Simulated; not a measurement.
## A defect in a wire: Ta wire along [111], 2 atoms a period, Mn in place of one Ta

What does the defect do to the conductance?

Main program and level: unnamed code; DFT PBE, plane waves, PAW; relaxation of a wire's period, in the first sound run; inputs show where later runs differ.

## 1. Starting point

The cell holds 2 atoms: 2 Ta. Its edges and angles: a = 9.148 Å, b = 8.155 Å, c = 2.875 Å, α = 90.0°, β = 90.0°, γ = 90.0°. Vacuum lies along a and b. The structure's axis is c.

## 2. Relaxation of atoms and period

Band widths follow the bond lengths, so the wire is relaxed first. The atoms and the third cell vector are free; the box across stays fixed as vacuum. A Fermi-Dirac smearing is set since the result may be a metal. The pressure printed is a third of the stress's trace over the whole box, vacuum included; only the stress along the axis is relaxed.

Input file input.yaml:

```yaml
crystal:
  lattice:
    - [9.148, 0.0, 0.0]
    - [0.0, 8.155, 0.0]
    - [0.0, 0.0, 2.8752043406]
  atoms:
    - { symbol: Ta, position: [0.371665938, 0.416922134, 0.0] }
    - { symbol: Ta, position: [0.628289737, 0.583124994, 0.666666667] }
kpoints:
  mp_grid: { grid: [1, 1, 28] }
scf:
  occupations: { method: fermi_dirac, width: 0.05 }
hamiltonian:
  xc: pbe
relax:
  cell: { fix: [a, b, alpha, beta, gamma] }
  max_steps: 60
```

The run is started by

```console
dft run input.yaml --threads 4 --pin off --max-ram 16384MiB --backend cpu --events-out ev --progress --plain --runs-dir out
```

Numbers of over 12 decimals in the logs are rounded to 6 here.

Output:

```text
Engine: dft, aarch64-unknown-linux-gnu
Pseudopotentials: kind: paw
Pseudopotential: Ta, paw, valence charge 13, recommended cutoff 420 eV (normal), Ta.paw
Functional definition: PBE
  parameter kappa = 0.804
  parameter beta = 0.066725
  exchange = pbe_x(kappa = kappa, mu = beta*pi^2/3)
  correlation = pbe_c(beta = beta)
Crystal: 2 atoms, lattice volume = 214.496 Å³
Basis set: ecut = 420 eV, 4197 PW (Γ), exchange–correlation on 128×120×40 points (8 copies of the dense FFT grid, shifted against one another)
Bands: 17, of which v1, the nominal top of the filled ones, is band 13 counted from 1 (12 counted from 0)
Symmetry: 2 space group operations
Space group: P-1 (ITA 2), of the structure as read, at distance tolerance 6.0e-5 Å
k-points: 15 of 28
Non-local potential: Ta, projectors of the file, l = 0: 3, l = 1: 2, l = 2: 2, l = 3: 1
PAW form: soft (Blöchl's): semilocal exchange-correlation on the pseudo side does not see the compensation charge
PAW one-centre angular grid: Ta, 590 points (default); XC on 64 Gauss nodes
Initial density: superposition of atomic densities (neutral atoms: chi_scale 0, normalization atom), corrected by the library's trained network
Initial wavefunctions: pseudopotential atomic-orbital guess
Functional: x = pbe(κ = 0.804, μ = 0.219515), c = pbe(β = 0.066725)
SCF iter   1: F=—  HF=-19856.239671 eV  |F-HF|=—  |Δ(HF+E_count)|=         —  Δρ=4.80e-3  dr2=7.00e-2  ethr=1.77e-3  ⟨swp⟩=5.3  Hψ=1212  notcnv=0
preconditioner: auto → LDOS  [metal: Δε(μ)=0.042 eV  Ē_g=2.115 eV  σ=0.050 eV  W_gap=0.21  n_scr=20 (ndim 8)  ℏωp=8.0 eV  f_vac=0.548  D(μ)=5.27/eV (n_scr^D=26)  β→1.0]
SCF iter   2: F=—  HF=-19856.236346 eV  |F-HF|=—  |Δ(HF+E_count)|=   3.33e-3  Δρ=1.98e-3  dr2=1.61e-2  ethr=2.69e-4  ⟨swp⟩=2.8  Hψ=535  notcnv=0
SCF iter   3: F=—  HF=-19856.235969 eV  |F-HF|=—  |Δ(HF+E_count)|=   3.76e-4  Δρ=8.02e-4  dr2=4.52e-3  ethr=6.17e-5  ⟨swp⟩=2.2  Hψ=424  notcnv=0
SCF iter   4: F=—  HF=-19856.235553 eV  |F-HF|=—  |Δ(HF+E_count)|=   4.17e-4  Δρ=3.07e-4  dr2=4.94e-4  ethr=1.74e-5  ⟨swp⟩=2.1  Hψ=327  notcnv=0
SCF iter   5: F=—  HF=-19856.235542 eV  |F-HF|=—  |Δ(HF+E_count)|=   1.05e-5  Δρ=6.56e-5  dr2=3.02e-5  ethr=1.90e-6  ⟨swp⟩=2.0  Hψ=317  notcnv=0
SCF iter   6: F=—  HF=-19856.235614 eV  |F-HF|=—  |Δ(HF+E_count)|=   7.17e-5  Δρ=1.53e-5  dr2=7.37e-7  ethr=1.16e-7  ⟨swp⟩=2.0  Hψ=334  notcnv=0
SCF iter   7: F=-19856.235614 eV  HF=-19856.235614 eV  |F-HF|=2.06e-8  |Δ(HF+E_count)|=   4.04e-7  Δρ=5.27e-6  dr2=7.39e-8  ethr=3.85e-10  ⟨swp⟩=5.0  Hψ=996  notcnv=0
SCF 1 converged in 7 iterations: F = -19856.235614 eV  dr2 = 7.39e-8
  greatest PAW one-centre occupation: 0.999 electrons in one spin orbital (limit 2), on the Ta atom at site 1 (counted from 0), in its partial waves of l = 0
relax step   1: F+E_penalty+E_count = -19856.23561424 eV  Δ(F+E_penalty+E_count) = +0.000e0 eV  max|allowed force component| = 2.781e0 eV/Å  Δτ_max = 0.0000 Å  P = -5.070 GPa  Ω = 214.496 Å³  fix = [a, b, alpha, beta, gamma]  reactions: a -4.692, b -1.769 GPa; alpha +0.083, beta +0.155, gamma +2.810 GPa/rad  (7 SCF iters, dr2 threshold 1.00e-7 eV, accepted)
Crystal: 2 atoms, lattice volume = 209.437 Å³
Basis set: ecut = 420 eV, 4121 PW (Γ), exchange–correlation on 128×120×40 points (8 copies of the dense FFT grid, shifted against one another)
Initial density: handed on by an earlier stage of this run
Initial wavefunctions: those handed on with the density
iter 1 solved again at ethr=2.79e-3 eV; its pass at ethr=3.10e-3 eV (dr2=7.25e-1 eV) is discarded
SCF iter   1: F=—  HF=-19857.731498 eV  |F-HF|=—  |Δ(HF+E_count)|=         —  Δρ=1.31e-2  dr2=7.30e-1  ethr=2.79e-3  ⟨swp⟩=1.0  Hψ=2060  notcnv=0
preconditioner: auto → LDOS  [metal: Δε(μ)=0.052 eV  Ē_g=2.703 eV  σ=0.050 eV  W_gap=0.25  n_scr=20 (ndim 8)  ℏωp=8.1 eV  f_vac=0.566  D(μ)=3.17/eV (n_scr^D=16)  β→1.0]
SCF iter   2: F=—  HF=-19857.756325 eV  |F-HF|=—  |Δ(HF+E_count)|=   2.48e-2  Δρ=1.27e-2  dr2=9.20e-1  ethr=2.79e-3  ⟨swp⟩=3.7  Hψ=598  notcnv=0
SCF iter   3: F=—  HF=-19857.582171 eV  |F-HF|=—  |Δ(HF+E_count)|=   1.74e-1  Δρ=1.48e-3  dr2=4.88e-3  ethr=2.79e-3  ⟨swp⟩=2.6  Hψ=521  notcnv=0
SCF iter   4: F=—  HF=-19857.583654 eV  |F-HF|=—  |Δ(HF+E_count)|=   1.48e-3  Δρ=4.42e-4  dr2=6.01e-4  ethr=1.88e-5  ⟨swp⟩=2.2  Hψ=398  notcnv=0
SCF iter   5: F=—  HF=-19857.583958 eV  |F-HF|=—  |Δ(HF+E_count)|=   3.04e-4  Δρ=1.14e-4  dr2=4.17e-5  ethr=2.31e-6  ⟨swp⟩=2.4  Hψ=378  notcnv=0
SCF iter   6: F=—  HF=-19857.584061 eV  |F-HF|=—  |Δ(HF+E_count)|=   1.03e-4  Δρ=2.42e-5  dr2=2.18e-6  ethr=1.60e-7  ⟨swp⟩=2.2  Hψ=373  notcnv=0
SCF iter   7: F=-19857.584061 eV  HF=-19857.584061 eV  |F-HF|=3.14e-8  |Δ(HF+E_count)|=   7.17e-7  Δρ=8.15e-6  dr2=1.72e-7  ethr=7.69e-10  ⟨swp⟩=5.7  Hψ=1014  notcnv=0
SCF 2 converged in 7 iterations: F = -19857.584061 eV  dr2 = 1.72e-7
relax step   2: F+E_penalty+E_count = -19857.58406138 eV  Δ(F+E_penalty+E_count) = -1.348e0 eV  max|allowed force component| = 1.885e0 eV/Å  Δτ_max = 0.1950 Å  P = -2.852 GPa  Ω = 209.437 Å³  energy of the carried Pulay correction = +2.295e-4 eV  fix = [a, b, alpha, beta, gamma]  reactions: a -2.746, b -1.158 GPa; alpha +0.467, beta +0.819, gamma +1.696 GPa/rad  (7 SCF iters, dr2 threshold 2.00e-7 eV, accepted)
Crystal: 2 atoms, lattice volume = 207.233 Å³
Basis set: ecut = 420 eV, 4077 PW (Γ), exchange–correlation on 128×120×40 points (8 copies of the dense FFT grid, shifted against one another)
SCF iter   1: F=—  HF=-19858.010617 eV  |F-HF|=—  |Δ(HF+E_count)|=         —  Δρ=1.38e-2  dr2=9.20e-1  ethr=3.10e-3  ⟨swp⟩=9.5  Hψ=1653  notcnv=0
preconditioner: auto → LDOS  [insulator: Δε(μ)=0.151 eV  Ē_g=3.356 eV  σ=0.050 eV  W_gap=0.62  n_scr=20 (ndim 8)  ℏωp=8.2 eV  f_vac=0.591  D(μ)=1.43/eV (n_scr^D=8)  ε∞_Penn≈6.9  β→1.0]
SCF iter   2: F=—  HF=-19857.995387 eV  |F-HF|=—  |Δ(HF+E_count)|=   1.52e-2  Δρ=1.22e-2  dr2=8.39e-1  ethr=3.10e-3  ⟨swp⟩=4.0  Hψ=711  notcnv=0
SCF iter   3: F=—  HF=-19857.832509 eV  |F-HF|=—  |Δ(HF+E_count)|=   1.63e-1  Δρ=1.32e-3  dr2=5.87e-3  ethr=3.10e-3  ⟨swp⟩=2.7  Hψ=436  notcnv=0
SCF iter   4: F=—  HF=-19857.833779 eV  |F-HF|=—  |Δ(HF+E_count)|=   1.27e-3  Δρ=3.98e-4  dr2=5.39e-4  ethr=2.26e-5  ⟨swp⟩=2.0  Hψ=490  notcnv=0
SCF iter   5: F=—  HF=-19857.834000 eV  |F-HF|=—  |Δ(HF+E_count)|=   2.20e-4  Δρ=1.16e-4  dr2=2.61e-5  ethr=2.07e-6  ⟨swp⟩=2.0  Hψ=329  notcnv=0
SCF iter   6: F=—  HF=-19857.834083 eV  |F-HF|=—  |Δ(HF+E_count)|=   8.36e-5  Δρ=3.28e-5  dr2=2.57e-6  ethr=1.00e-7  ⟨swp⟩=2.9  Hψ=478  notcnv=0
SCF iter   7: F=—  HF=-19857.834085 eV  |F-HF|=—  |Δ(HF+E_count)|=   1.59e-6  Δρ=9.29e-6  dr2=2.01e-7  ethr=9.88e-9  ⟨swp⟩=2.3  Hψ=429  notcnv=0
SCF iter   8: F=-19857.834085 eV  HF=-19857.834085 eV  |F-HF|=1.05e-8  |Δ(HF+E_count)|=   2.74e-8  Δρ=2.24e-6  dr2=1.12e-8  ethr=7.69e-10  ⟨swp⟩=5.0  Hψ=941  notcnv=0
SCF 3 converged in 8 iterations: F = -19857.834085 eV  dr2 = 1.12e-8
  greatest PAW one-centre occupation: 1.000 electrons in one spin orbital (limit 2), on the Ta atom at site 1 (counted from 0), in its partial waves of l = 0
relax step   3: F+E_penalty+E_count = -19857.83408494 eV  Δ(F+E_penalty+E_count) = -2.500e-1 eV  max|allowed force component| = 2.348e0 eV/Å  Δτ_max = 0.1995 Å  P = +1.727 GPa  Ω = 207.233 Å³  energy of the carried Pulay correction = +3.313e-4 eV  fix = [a, b, alpha, beta, gamma]  reactions: a +3.174, b +0.860 GPa; alpha +0.697, beta +1.216, gamma -1.780 GPa/rad  (8 SCF iters, dr2 threshold 2.00e-7 eV, accepted)
[... from here on, the SCF cycles and remarks between the steps are left out ...]
relax step   4: F+E_penalty+E_count = -19858.05004005 eV  Δ(F+E_penalty+E_count) = -2.160e-1 eV  max|allowed force component| = 5.503e-1 eV/Å  Δτ_max = 0.1172 Å  P = -0.338 GPa  Ω = 200.731 Å³  energy of the carried Pulay correction = +6.376e-4 eV  fix = [a, b, alpha, beta, gamma]  reactions: a -0.681, b -0.473 GPa; alpha +0.363, beta +0.622, gamma +0.497 GPa/rad  (8 SCF iters, dr2 threshold 2.00e-7 eV, accepted)
relax step   5: F+E_penalty+E_count = -19858.12105352 eV  Δ(F+E_penalty+E_count) = -7.101e-2 eV  max|allowed force component| = 2.161e-1 eV/Å  Δτ_max = 0.0776 Å  P = +0.160 GPa  Ω = 201.418 Å³  energy of the carried Pulay correction = +6.048e-4 eV  fix = [a, b, alpha, beta, gamma]  reactions: a -0.189, b -0.310 GPa; alpha +0.145, beta +0.233, gamma +0.204 GPa/rad  (7 SCF iters, dr2 threshold 2.00e-7 eV, accepted)
relax step   6: F+E_penalty+E_count = -19858.10848094 eV  Δ(F+E_penalty+E_count) = +1.257e-2 eV  max|allowed force component| = 4.352e-1 eV/Å  Δτ_max = 0.1405 Å  P = +0.081 GPa  Ω = 206.492 Å³  energy of the carried Pulay correction = +3.657e-4 eV  fix = [a, b, alpha, beta, gamma]  (7 SCF iters, dr2 threshold 2.00e-7 eV, rejected (line search))
relax step   7: F+E_penalty+E_count = -19858.13856938 eV  Δ(F+E_penalty+E_count) = -1.752e-2 eV  max|allowed force component| = 2.444e-2 eV/Å  Δτ_max = 0.0686 Å  P = -0.024 GPa  Ω = 203.812 Å³  energy of the carried Pulay correction = +4.913e-4 eV  fix = [a, b, alpha, beta, gamma]  reactions: a +0.042, b -0.211 GPa; alpha +0.009, beta +0.012, gamma +0.051 GPa/rad  (9 SCF iters, accepted)
relax step   8: F+E_penalty+E_count = -19858.13931164 eV  Δ(F+E_penalty+E_count) = -7.423e-4 eV  max|allowed force component| = 3.018e-2 eV/Å  Δτ_max = 0.1000 Å  P = -0.109 GPa  Ω = 204.299 Å³  energy of the carried Pulay correction = +4.683e-4 eV  fix = [a, b, alpha, beta, gamma]  reactions: a +0.002, b -0.218 GPa; alpha -0.008, beta -0.009, gamma +0.081 GPa/rad  (7 SCF iters, dr2 threshold 3.73e-8 eV, accepted)
relax step   9: F+E_penalty+E_count = -19858.13979348 eV  Δ(F+E_penalty+E_count) = -4.818e-4 eV  max|allowed force component| = 3.827e-2 eV/Å  Δτ_max = 0.0423 Å  P = -0.020 GPa  Ω = 204.114 Å³  energy of the carried Pulay correction = +4.770e-4 eV  fix = [a, b, alpha, beta, gamma]  reactions: a +0.092, b -0.167 GPa; alpha +0.002, beta +0.002, gamma +0.008 GPa/rad  (7 SCF iters, dr2 threshold 5.69e-8 eV, accepted)
relax step  10: F+E_penalty+E_count = -19858.13987281 eV  Δ(F+E_penalty+E_count) = -7.933e-5 eV  max|allowed force component| = 3.045e-3 eV/Å  Δτ_max = 0.0025 Å  P = -0.052 GPa  Ω = 204.081 Å³  energy of the carried Pulay correction = +4.786e-4 eV  fix = [a, b, alpha, beta, gamma]  reactions: a +0.043, b -0.199 GPa; alpha -0.003, beta -0.004, gamma +0.047 GPa/rad  (4 SCF iters, dr2 threshold 9.16e-8 eV, accepted)
Initial wavefunctions: pseudopotential atomic-orbital guess (no wavefunctions were taken with the density)
iter 1 solved again at ethr=7.78e-8 eV; its pass at ethr=3.10e-3 eV (dr2=2.02e-5 eV) is discarded
SCF iter   1: F=—  HF=-19858.139421 eV  |F-HF|=—  |Δ(HF+E_count)|=         —  Δρ=3.46e-5  dr2=3.47e-7  ethr=7.78e-8  ⟨swp⟩=4.1  Hψ=2164  notcnv=0
preconditioner: auto → LDOS  [insulator: Δε(μ)=0.244 eV  Ē_g=3.088 eV  σ=0.050 eV  W_gap=0.61  n_scr=20 (ndim 8)  ℏωp=8.2 eV  f_vac=0.582  D(μ)=1.07/eV (n_scr^D=4)  ε∞_Penn≈8.1  β→1.0]
SCF iter   2: F=—  HF=-19858.139480 eV  |F-HF|=—  |Δ(HF+E_count)|=   5.95e-5  Δρ=3.38e-6  dr2=3.36e-8  ethr=1.33e-9  ⟨swp⟩=2.6  Hψ=478  notcnv=0
SCF iter   3: F=—  HF=-19858.139480 eV  |F-HF|=—  |Δ(HF+E_count)|=   3.01e-9  Δρ=1.77e-6  dr2=1.66e-8  ethr=1.29e-10  ⟨swp⟩=2.0  Hψ=422  notcnv=0
SCF iter   4: F=—  HF=-19858.139480 eV  |F-HF|=—  |Δ(HF+E_count)|=   3.15e-9  Δρ=6.44e-7  dr2=1.13e-9  ethr=6.38e-11  ⟨swp⟩=2.1  Hψ=342  notcnv=0
SCF iter   5: F=—  HF=-19858.139480 eV  |F-HF|=—  |Δ(HF+E_count)|=  1.27e-10  Δρ=2.47e-7  dr2=2.97e-10  ethr=4.37e-12  ⟨swp⟩=2.0  Hψ=421  notcnv=0
SCF iter   6: F=-19858.139480 eV  HF=-19858.139480 eV  |F-HF|=7.28e-12  |Δ(HF+E_count)|=  2.91e-11  Δρ=5.13e-8  dr2=9.54e-12  ethr=1.00e-12  ⟨swp⟩=5.4  Hψ=1292  notcnv=0
SCF 11 converged in 6 iterations: F = -19858.139480 eV  dr2 = 9.54e-12
relax step  11: F+E_penalty+E_count = -19858.13948017 eV  Δ(F+E_penalty+E_count) = +3.926e-4 eV  max|allowed force component| = 3.037e-3 eV/Å  Δτ_max = 0.0000 Å  P = -0.053 GPa  Ω = 204.081 Å³  fix = [a, b, alpha, beta, gamma]  reactions: a +0.043, b -0.198 GPa; alpha -0.003, beta -0.004, gamma +0.047 GPa/rad  stress off target by 3.30e-3 GPa on what of the cell is left free  SCF on the basis re-selected at this cell (its energy is not comparable with the rows above)  (6 SCF iters)
basis re-selected at this cell: Δ(F+E_penalty+E_count) = +3.926e-4 eV, ΔP = -0.001 GPa vs the last step (what re-selecting the basis moved, of the pressure what is left beyond the Pulay correction that the steps carried, after the strain that the cell walked since its last selection, with what the two solves' SCF thresholds leave and, on support functions, any second-order correction that the steps lacked; it is no m [...]
SCF converged after 6 iterations
Free energy (F): -19858.139480 eV
Harris-Foulkes:  -19858.139480 eV  (|F-HF|=7.28e-12)
Internal energy: -19858.130751 eV  (E = F + TS)
E sigma→0 (E₀):  -19858.135116 eV
Entropy (-TS):   -0.008729 eV (-4.365 meV/atom)
Fermi energy:    0.359819 eV
--- Per-component energies (eV) ---
  E_band       = -695.467855
  E_kinetic    = 726.693138
  E_local      = -5650.535986  (includes V_loc(G=0)·N_el)
  E_nonlocal   = 33.893944
  E_hartree    = 2409.867829
  E_xc         = -430.890629
  E_vxc        = -399.946327  (∫ρ·V_xc dr)
  E_paw        = -16793.362245  (= ΣΔE_a)
  E_vpaw       = -225.308767  (= ΣTr[D̂ρ^β])
  E_aug_tail   = 0.000310  (compensation charges beyond the density's cutoff)
  E_ewald      = -153.797111
  E_smearing   = -0.008729  (= −TS)
  E_closure    = -0.000000  (closes the sum)
  Σ components = -19858.139480   (vs F -19858.139480, Δ=0.00e0)
--- Forces (eV/Å), atoms counted from 1 ---
  atom   1  Ta    -0.00099061    -0.00216425    -0.00303738
  atom   2  Ta     0.00099061     0.00216425     0.00303738
  max |Σ_I F_I| component: 0.00e0 eV/Å
--- Stress (GPa, compression-positive) ---
        0.043037      -0.046969       0.003892
       -0.046969      -0.198371       0.003107
        0.003892       0.003107      -0.003298
  P = ⅓ Tr σ = -0.0529 GPa (-0.529 kbar)
--- Relaxed structure (10 steps of the walk, 9 accepted, 1 SCFs on fresh bases) ---
  F+E_penalty+E_count = -19858.13948017 eV   max|allowed force component| = 3.037e-3 eV/Å   (the final SCF, on the basis selected at the relaxed cell)
  cell:  # Å, volume = 204.0810 Å³
    - [9.148, 0, 0]
    - [0, 8.155, 0]
    - [0, 0, 2.735600]
  atoms:
    - { symbol: Ta, position: [0.410595, 0.419163, 0.083468] }
    - { symbol: Ta, position: [0.589361, 0.580885, 0.583198] }
```

The job ended after 10 s (4 threads of Arm Neoverse V1, shared host; peak memory 0.47 GiB).

The steps of the relaxation:

```csv
step,energy less that of the first step (eV),largest force component (eV/Å),pressure (GPa),volume (Å³)
1,0.0000,2.7808,-5.07,214.50
2,-1.3484,1.8849,-2.85,209.44
3,-1.5985,2.3479,1.73,207.23
4,-1.8144,0.5503,-0.34,200.73
5,-1.8854,0.2161,0.16,201.42
6,-1.8729,0.4352,0.08,206.49
7,-1.9030,0.0244,-0.02,203.81
8,-1.9037,0.0302,-0.11,204.30
9,-1.9042,0.0383,-0.02,204.11
10,-1.9043,0.0030,-0.05,204.08
11*,-1.9039,0.0030,-0.05,204.08
```

Relaxation steps marked * repeat the geometry before them on a plane-wave basis chosen anew for their cell, so energy and pressure can jump there. Relaxation step 6 was tried and not accepted.

Forces are held to the 2 operations that the run works with; a distortion that breaks them can't arise in this run.

```
cell as run  before  after  change
      c (Å)   2.875  2.736  -4.9 %
```

The atoms that moved most (Å, along periodic axes as changes of fractional coordinates times the final cell, across vacuum about the mean position):

| atom | dx | dy | dz | length |
| --- | --- | --- | --- | --- |
| Ta1 | 0.356 | 0.018 | 0.228 | 0.423 |
| Ta2 | -0.356 | -0.018 | -0.228 | 0.423 |

The relaxed structure:

```cif
data_structure
_symmetry_space_group_name_H-M 'P 1'
_symmetry_Int_Tables_number 1
_cell_length_a 9.1480
_cell_length_b 8.1550
_cell_length_c 2.7356
_cell_angle_alpha 90.000
_cell_angle_beta 90.000
_cell_angle_gamma 90.000
_cell_volume 204.08
loop_
_atom_site_label
_atom_site_type_symbol
_atom_site_fract_x
_atom_site_fract_y
_atom_site_fract_z
_atom_site_occupancy
Ta1 Ta 0.41059 0.41916 0.08347 1
Ta2 Ta 0.58936 0.58088 0.58320 1
```

Numbers from this step:

```
energy at zero smearing    : -19858.1351 eV
cell length along the wire : 2.736 Å
```

The cell's length comes to 2.736 Å with spin left out.

[end of part 1 of 3]

[Logs are printed without paths, hosts, clocks, repeated set-up lines and the standing remarks that a program may print on its own settings, such as how far it seeks lower states.]

[Hosts, paths, dates, database ids (printed as entryN), source tags and the programs' standing remarks are cut or masked in the printed files.]
